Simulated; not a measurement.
Sn5GeTe6: rattling a relaxed structure

The cell was found from a structure generator's guess, not taken from experiment.

Level of theory: DFT PBE, scalar-relativistic, plane waves, PAW. Plane waves to 420 eV, a k mesh through Γ of 8×8×2 on the computed 12-atom cell and Gaussian smearing (0.10 eV); no spin polarisation.

The cell below (12 atoms, space group P4/mmm (No. 123)) is relaxed within its symmetry.

```
CELL_PARAMETERS angstrom
4.49407 0.00000 0.00000
0.00000 4.49407 0.00000
0.00000 0.00000 19.02495
ATOMIC_POSITIONS crystal
Sn 0.00000 0.00000 0.66883
Sn 0.50000 0.50000 0.83621
Sn 0.50000 0.50000 0.16379
Sn 0.00000 0.00000 0.33117
Sn 0.50000 0.50000 0.50000
Ge 0.00000 0.00000 0.00000
Te 0.00000 0.00000 0.84036
Te 0.50000 0.50000 0.00000
Te 0.00000 0.00000 0.15964
Te 0.50000 0.50000 0.33265
Te 0.00000 0.00000 0.50000
Te 0.50000 0.50000 0.66735
```

For the test it was strained at random (σ = 1.5 % a component), the atoms were moved at random (σ = 0.15 Å), and all was relaxed again on a coarse 6×6×2 mesh (in the run’s order of axes) with 0.20 eV smearing, with no symmetry imposed.

These runs have no spin–orbit coupling, which can matter for Te.

Problem. What happens?

Solution. It doesn't return. The energy falls by 9 meV/atom on that mesh, the volume changes by 1.9 %, and the end has space group Pm (No. 6) at a loose tolerance. Relaxed again on an 8×8×2 mesh with 0.01 eV smearing, the new structure lies 8 meV/atom below the first (mesh in the axes of the run's cell; the cell below is made exact in the group named). Space group Pm (No. 6), monoclinic, a = 4.578 Å, b = 4.472 Å, c = 19.125 Å, β = 91.2°. Around Sn on its first site lie 3 Te at 3.09 Å and 3 Te at 3.32–3.42 Å; Sn on its second site is surrounded by 6 Te at 3.09–3.33 Å; Ge is surrounded by 3 Te at 2.90–2.91 Å, 1 Te at 3.28 Å and 2 Te at 3.54 Å; Te on its first site is surrounded by 1 Ge at 2.91 Å, 2 Sn at 3.09 Å and 3 Sn at 3.33–3.42 Å; 8 more sites not described.

```yaml
crystal:
  lattice:
    - [4.57842, 0.00000, 0.00000]
    - [0.00000, 4.47185, 0.00000]
    - [-0.38836, 0.00000, 19.12138]
  atoms:
    - { symbol: Sn, position: [0.97955, 0.50000, 0.33550] }
    - { symbol: Sn, position: [0.47276, 0.00000, 0.16593] }
    - { symbol: Sn, position: [0.49125, 0.00000, 0.83663] }
    - { symbol: Sn, position: [0.99011, 0.50000, 0.67319] }
    - { symbol: Sn, position: [0.48676, 0.00000, 0.50166] }
    - { symbol: Ge, position: [0.94403, 0.50000, 0.00530] }
    - { symbol: Te, position: [0.00853, 0.50000, 0.15680] }
    - { symbol: Te, position: [0.54210, 0.00000, 0.99846] }
    - { symbol: Te, position: [0.02762, 0.50000, 0.83540] }
    - { symbol: Te, position: [0.52392, 0.00000, 0.66471] }
    - { symbol: Te, position: [0.01925, 0.50000, 0.49676] }
    - { symbol: Te, position: [0.51412, 0.00000, 0.32967] }
```

Wall times with 12 atoms in the input, where recorded: PBE single point, 7.5 s; PBE cell relaxation (3 runs), 37 s to 4 min each. They ran on 4 threads of Intel Xeon 6975P-C (Granite Rapids). Launch command: `dft run input.yaml --threads 4 --pin off --max-ram 8192MiB --backend cpu --events-out ev --progress --plain --runs-dir out`. The times give a sense of scale, and aren't a controlled comparison. The hosts were shared, so the times are rough. The program was a development build.
